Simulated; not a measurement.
All numbers below come from DFT PBE, scalar-relativistic, plane waves, PAW. All cells share a 420 eV cutoff and Γ-centred k meshes spaced at most about 0.3 Å⁻¹ (about 0.25 or finer for metals, 2π included). No spin polarisation in the final relaxations.

All energies are static (0 K, no zero-point motion).

Two relaxed structures of In₂GeO₂:

A.

```
In Ge O
1.0
    -1.91328    1.91328    5.96514
     1.91328   -1.91328    5.96514
     1.91328    1.91328   -5.96514
In Ge O
2 1 2
Direct
  0.34213 0.34213 0.00000
  0.65787 0.65787 0.00000
  0.00000 0.00000 0.00000
  0.75000 0.25000 0.50000
  0.25000 0.75000 0.50000
```

B.

```
In Ge O
1.0
    -1.60527    1.60527    7.77119
     1.60527   -1.60527    7.77119
     1.60527    1.60527   -7.77119
In Ge O
2 1 2
Direct
  0.34140 0.34140 0.00000
  0.65860 0.65860 0.00000
  0.00000 0.00000 0.00000
  0.19520 0.19520 0.00000
  0.80480 0.80480 0.00000
```

Question: Which form is favoured at zero pressure, and by what margin per atom?

Answer: B is lower, by 29 meV/atom. A has space group I4/mmm (No. 139), 17.5 Å³/atom and no gap on its mesh; B has space group I4/mmm (No. 139), 16.0 Å³/atom and no gap. The shortest distance is 2.21 Å (In–O) in A and 2.27 Å (In–O) in B. In A, In has 4 O at 2.21 Å and 4 Ge at 3.30 Å; Ge has 8 In at 3.30 Å and 8 O at 3.54 Å; O has 4 In at 2.21 Å, 4 O at 2.71 Å and 4 Ge at 3.54 Å. In B, In is surrounded by 5 O at 2.27–2.34 Å, 4 In at 3.21 Å and 4 Ge at 3.35 Å; Ge has 2 O at 3.03 Å, 4 Ge at 3.21 Å and 8 In at 3.35 Å; O is surrounded by 5 In at 2.27–2.34 Å, 4 O at 2.84 Å and 1 Ge at 3.03 Å. Both come from invented guesses. A third cell relaxed alike, in P3m1, lies 21 meV/atom below the lower of the two.

No dispersion correction is applied, so the spacing and binding between layers, chains or molecules are poorly described (I4/mmm at 16.0 Å³/atom), and this can change margins and order among such cells. Cells relaxed within their symmetry can be saddle points.

Cost: 3 of the runs behind this (PBE cell relaxation; inputs of 5 atoms) took 3.6 to 16 min of wall time each, on one thread of Intel Xeon at 2.5 GHz (Skylake/Cascade Lake). Launch command: `dft run input.yaml --threads 1 --pin off --max-ram 2560MiB --backend cpu --events-out ev --progress --plain --runs-dir out`. The hosts were shared, so the times are rough. The program was a development build.
